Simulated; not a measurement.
An input:

```yaml
crystal:
  lattice:
    - [-1.4591869384, 1.4591869384, 1.4591869384]
    - [1.4591869384, -1.4591869384, 1.4591869384]
    - [1.4591869384, 1.4591869384, -1.4591869384]
  atoms:
    - { symbol: Mn, position: [0.0, 0.0, 0.0], spin: -0.899 }
hamiltonian:
  xc: revpbe
  pseudopotentials:
    kind: paw
    paw:
      Mn: "pseudopotentials/Mn.paw"
basis:
  ecutwfc: 420
  fft_grid_basis: typed
kpoints:
  mp_grid: { grid: [18, 18, 18], shift: [0, 0, 0] }
magnetization:
  spin_polarized: true
scf:
  occupations: { method: fermi_dirac, width: 0.05 }
  lower_state_search: "off"
output:
  stress: true
```

and its output:

```
Engine: dft, aarch64-unknown-linux-gnu
Pseudopotentials: kind: paw
Pseudopotential: Mn, paw, valence charge 15, recommended cutoff 420 eV (normal) 
Functional definition: revPBE
  parameter kappa = 1.245
  parameter beta = 0.06672455060314922
  exchange = pbe_x(kappa = kappa, mu = beta*pi^2/3)
  correlation = pbe_c(beta = beta)
Crystal: 1 atoms, lattice volume = 12.428 Å³
Basis set: ecut = 420 eV, 225 PW (Γ)
Bands: 12, of which v1, the nominal top of the filled ones, is band 8 counted from 1 (7 counted from 0)
Symmetry: 48 space group operations
Space group: Im-3m (ITA 229), of the structure as read, at distance tolerance 2.3e-5 Å
Magnetic group: BNS 229.140 (UNI 1642), of the structure as read, at distance tolerance 2.3e-5 Å
k-points: 195 of 5832
Non-local potential: Mn, projectors of the file, l = 0: 3, l = 1: 2, l = 2: 3, l = 3: 1
PAW form: soft (Blöchl's): semilocal exchange-correlation on the pseudo side does not see the compensation charge
PAW frozen core: Mn, regenerated for the run's functional, and the local potential with it (the file was generated under x = pbe(κ = 0.804, μ = 0.2195149727645171), c = pbe(β = 0.06672455060314922))
PAW one-centre angular grid: Mn, 590 points (default); XC on 64 Gauss nodes
Initial density: superposition of atomic densities (chi_scale 0.1, normalization cell)
Starting moments: Σ|m| = 0.899 μB on 1 of 1 site
Initial wavefunctions: pseudopotential atomic-orbital guess
Functional: x = revpbe(κ = 1.245, μ = 0.2195149727645171), c = pbe(β = 0.06672455060314922)
SCF iter   1: F=—  HF=-3902.084789 eV  |F-HF|=—  |Δ(HF+E_count)|=         —  Δρ=5.50e-2 (↑5.42e-2 ↓5.50e-2)  dr2=9.94e-1  dr2_m=5.58e-3  M=-0.810 μB ∫|m|=0.811 μB  β_m=0.30  ethr=3.10e-3  ⟨swp⟩=3.7  Hψ=21561  notcnv=0
SCF iter   2: F=—  HF=-3901.871531 eV  |F-HF|=—  |Δ(HF+E_count)|=   2.13e-1  Δρ=2.09e-2 (↑1.76e-2 ↓2.09e-2)  dr2=2.57e-2  dr2_m=1.75e-2  M=-0.910 μB ∫|m|=0.914 μB  β_m=1.00  ethr=3.10e-3  ⟨swp⟩=2.9  Hψ=11629  notcnv=0  defer=6
SCF iter   3: F=—  HF=-3901.870602 eV  |F-HF|=—  |Δ(HF+E_count)|=   9.29e-4  Δρ=1.12e-2 (↑1.12e-2 ↓9.72e-3)  dr2=7.75e-3  dr2_m=3.60e-3  M=-0.937 μB ∫|m|=0.955 μB  β_m=1.00  ethr=1.72e-4  ⟨swp⟩=2.4  Hψ=8791  notcnv=0  defer=6
SCF iter   4: F=—  HF=-3901.874367 eV  |F-HF|=—  |Δ(HF+E_count)|=   3.76e-3  Δρ=4.56e-3 (↑4.16e-3 ↓4.56e-3)  dr2=5.88e-5  dr2_m=2.13e-3  M=-0.967 μB ∫|m|=0.992 μB  β_m=0.30  ethr=5.17e-5  ⟨swp⟩=2.1  Hψ=7825  notcnv=0  defer=6
Mixer restart at iter 4: flushing history
spin-set hold released at iteration 4 (site moments contracting): the magnetisation degrees of freedom join the quasi-Newton model from the next iteration; the mixer history was flushed
SCF iter   5: F=—  HF=-3901.882014 eV  |F-HF|=—  |Δ(HF+E_count)|=   7.65e-3  Δρ=6.46e-3 (↑5.29e-3 ↓6.46e-3)  dr2=1.30e-4  dr2_m=3.93e-3  M=-0.989 μB ∫|m|=1.016 μB  β_m=0.54  ethr=3.92e-7  ⟨swp⟩=2.0  Hψ=7605  notcnv=0  defer=6
SCF iter   6: F=—  HF=-3901.893044 eV  |F-HF|=—  |Δ(HF+E_count)|=   1.10e-2  Δρ=7.25e-3 (↑7.25e-3 ↓5.34e-3)  dr2=4.67e-4  dr2_m=4.42e-3  M=-1.049 μB ∫|m|=1.083 μB  β_m=0.82  ethr=3.92e-7  ⟨swp⟩=2.2  Hψ=8952  notcnv=0  defer=6
SCF iter   7: F=—  HF=-3901.900993 eV  |F-HF|=—  |Δ(HF+E_count)|=   7.95e-3  Δρ=1.16e-2 (↑4.23e-3 ↓1.16e-2)  dr2=2.04e-2  dr2_m=1.71e-3  M=-1.119 μB ∫|m|=1.162 μB  β_m=0.37  ethr=3.92e-7  ⟨swp⟩=3.2  Hψ=11232  notcnv=0  defer=6  recentre
SCF iter   8: F=—  HF=-3901.895247 eV  |F-HF|=—  |Δ(HF+E_count)|=   5.75e-3  Δρ=1.91e-3 (↑1.91e-3 ↓1.42e-3)  dr2=2.26e-5  dr2_m=3.16e-4  M=-1.091 μB ∫|m|=1.133 μB  β_m=0.66  ethr=3.92e-7  ⟨swp⟩=3.2  Hψ=11666  notcnv=0  defer=6
SCF iter   9: F=—  HF=-3901.896195 eV  |F-HF|=—  |Δ(HF+E_count)|=   9.49e-4  Δρ=1.21e-3 (↑1.10e-3 ↓1.21e-3)  dr2=1.59e-6  dr2_m=1.51e-4  M=-1.123 μB ∫|m|=1.172 μB  β_m=0.68  ethr=1.51e-7  ⟨swp⟩=2.1  Hψ=9065  notcnv=0  defer=6
SCF iter  10: F=—  HF=-3901.896250 eV  |F-HF|=—  |Δ(HF+E_count)|=   5.47e-5  Δρ=2.45e-4 (↑2.18e-4 ↓2.45e-4)  dr2=8.94e-8  dr2_m=6.10e-6  M=-1.117 μB ∫|m|=1.164 μB  β_m=0.84  ethr=6.67e-10  ⟨swp⟩=3.0  Hψ=17946  notcnv=0
iter 11 did not close the SCF: its close was put off for a magnetic moment that had not settled (scf_convergence_deferred on its scf_iter line)
SCF iter  11: F=-3901.896253 eV  HF=-3901.896253 eV  |F-HF|=2.43e-8  |Δ(HF+E_count)|=   2.98e-6  Δρ=1.64e-5 (↑1.64e-5 ↓1.46e-5)  dr2=1.54e-9  dr2_m=2.63e-8  M=-1.115 μB ∫|m|=1.163 μB  β_m=0.92  ethr=5.96e-10  ⟨swp⟩=3.9  Hψ=13998  notcnv=0
SCF iter  12: F=-3901.896253 eV  HF=-3901.896253 eV  |F-HF|=4.04e-10  |Δ(HF+E_count)|=   3.09e-8  Δρ=2.82e-6 (↑2.82e-6 ↓2.08e-6)  dr2=6.42e-11  dr2_m=6.70e-10  M=-1.115 μB ∫|m|=1.163 μB  ethr=1.03e-11  ⟨swp⟩=1.1  Hψ=12570  notcnv=0
SCF 1 converged in 12 iterations: F = -3901.896253 eV  dr2 = 6.42e-11
SCF converged after 12 iterations
Magnetization: -1.1154 μB (6.9423 up, 8.0577 down)
Absolute magnetization: 1.1629 μB (∫|ρ↑−ρ↓|, with the PAW one-centre terms)
Spin contamination: 0.0142 ħ² per cell (⟨S²⟩ above its minimum at these occupations)
Per-site moments (μB) at R_I (Å): [(-1.1283658707660777, 1.042546689957992)]
Free energy (F): -3901.896253 eV
Harris-Foulkes:  -3901.896253 eV  (|F-HF|=4.04e-10)
Internal energy: -3901.876580 eV  (E = F + TS)
E sigma→0 (E₀):  -3901.886416 eV
Entropy (-TS):   -0.019673 eV (-19.673 meV/atom)
Fermi energy:    17.259446 eV
--- Per-component energies (eV) ---
  E_band       = -201.701176
  E_kinetic    = 304.121193
  E_local      = -1714.221881  (includes V_loc(G=0)·N_el)
  E_nonlocal   = 237.756297
  E_hartree    = 705.460817
  E_xc         = -114.070266
  E_vxc        = -145.902698  (∫ρ·V_xc dr)
  E_paw        = -1300.785153  (= ΣΔE_a)
  E_vpaw       = -294.375315  (= ΣTr[D̂ρ^β])
  E_aug_tail   = -0.000009  (compensation charges beyond the density's cutoff)
  E_ewald      = -2020.102047
  E_core_change = -0.035532  (= ΣΔE_core)
  E_smearing   = -0.019673  (= −TS)
  E_closure    = 0.000000  (closes the sum)
  Σ components = -3901.896253   (vs F -3901.896253, Δ=0.00e0)
--- Stress (GPa, compression-positive) ---
      -19.932880       0.000000       0.000000
       -0.000000     -19.932880      -0.000000
        0.000000       0.000000     -19.932880
  P = ⅓ Tr σ = -19.9329 GPa (-199.329 kbar)
```

Cost: the revPBE equation of state behind this took 2.8 s on 2 threads (processor not recorded). The program was a development build.
